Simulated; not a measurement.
## A series in volume scale on SbAs

Periodic Kohn-Sham DFT of a crystal at fixed atoms, scaled to volume_scale times the given cell; pressure positive in compression, energy less spherical unpolarised free atoms, largest_vzz the field gradient of largest size among the nuclei. The results are calculated, by an electronic-structure code.

The cell before it is scaled or strained (space group F-43m, No. 216):
```
CELL_PARAMETERS angstrom
0.00000 3.27500 3.27500
3.27500 0.00000 3.27500
3.27500 3.27500 0.00000
ATOMIC_POSITIONS crystal
As 0.00000 0.00000 0.00000
Sb 0.25000 0.25000 0.25000
```

Settings of every row: method all-electron LAPW; functional PBE; relativity scalar; k mesh 9x9x9; filling fermi-dirac; smearing width 0.05 eV; basis error target 0.25 meV/atom; nucleus gaussian.

Atom start moment: 0 on all atoms.

Limits: no spin-orbit coupling on heavy atoms; the cell comes from a prototype or a list of computed structures and needn't be the stable phase.

```
row  volume scale  V (Å³/atom)  energy less free atoms (eV/atom)  pressure (GPa)
  1          0.95        33.37                           -4.0886           2.197
  2         0.975       34.248                                 ?               ?
  3             1       35.126                           -4.1003           0.027
  4         1.025       36.005                           -4.0979           -0.88
  5          1.05       36.883                           -4.0908          -1.685
```

Question: what energy less free atoms and pressure should row 2 give?

Worked fit of energy less free atoms. Take u = (V_r/V)^(2/3) − 1 with V_r = 35.566 Å³ an atom, which is twice the finite (Eulerian) strain; such expansions in the strain, on which the Birch-Murnaghan equation of state is built, carry the rest volume and the bulk modulus. The shown rows have u = 0.0434, 0.00833, -0.00815, -0.02395. Least squares give energy less free atoms = −4.09972 − 0.1487 × u + 9.33 × u² eV/atom; a straight line predicts inner rows, each left out in turn, worse (root mean square 0.0064 against 2.7e-05 eV/atom). All shown rows lie on it to the printed digit. Its lowest point lies at u = 0.0080, or V = 35.15 Å³ an atom, and the curvature there gives the bulk modulus at fixed shape and fractions, B = (4/9)(1 + u)² E″(u)/V = 38.4 GPa. The withheld row has u = 0.02549, so the fit gives −4.09972 − 0.1487 × (0.02549) + 9.33 × (0.02549)² = -4.0974 eV/atom.

The calculation gave -4.0974 eV/atom. The fit meets it to the printed digit.

Worked fit of pressure. Take u = (V_r/V)^(2/3) − 1 with V_r = 35.566 Å³ an atom, which is twice the finite (Eulerian) strain; such expansions in the strain, on which the Birch-Murnaghan equation of state is built, carry the rest volume and the bulk modulus. The shown rows have u = 0.0434, 0.00833, -0.00815, -0.02395. Least squares give pressure = −0.4404 + 55.088 × u + 130.9 × u² GPa; a straight line predicts inner rows, each left out in turn, worse (root mean square 0.091 against 0.0015 GPa). The rows lie off it by 0.000, -0.001, 0.001, 0.000. The pressure vanishes at u = 0.0078, or V = 35.15 Å³ an atom, and there the bulk modulus at fixed shape and fractions is B = −V dP/dV = (2/3)(1 + u) dP/du = 38.4 GPa. The withheld row has u = 0.02549, so the fit gives −0.4404 + 55.088 × (0.02549) + 130.9 × (0.02549)² = 1.049 GPa.

The calculation gave 1.049 GPa. The fit meets it to the printed digit.

Cost: 5 timed runs behind this (inputs of 2 atoms) took 27 to 48 s of wall time each (median 30 s), on one thread (processor not recorded). The program was a development build.
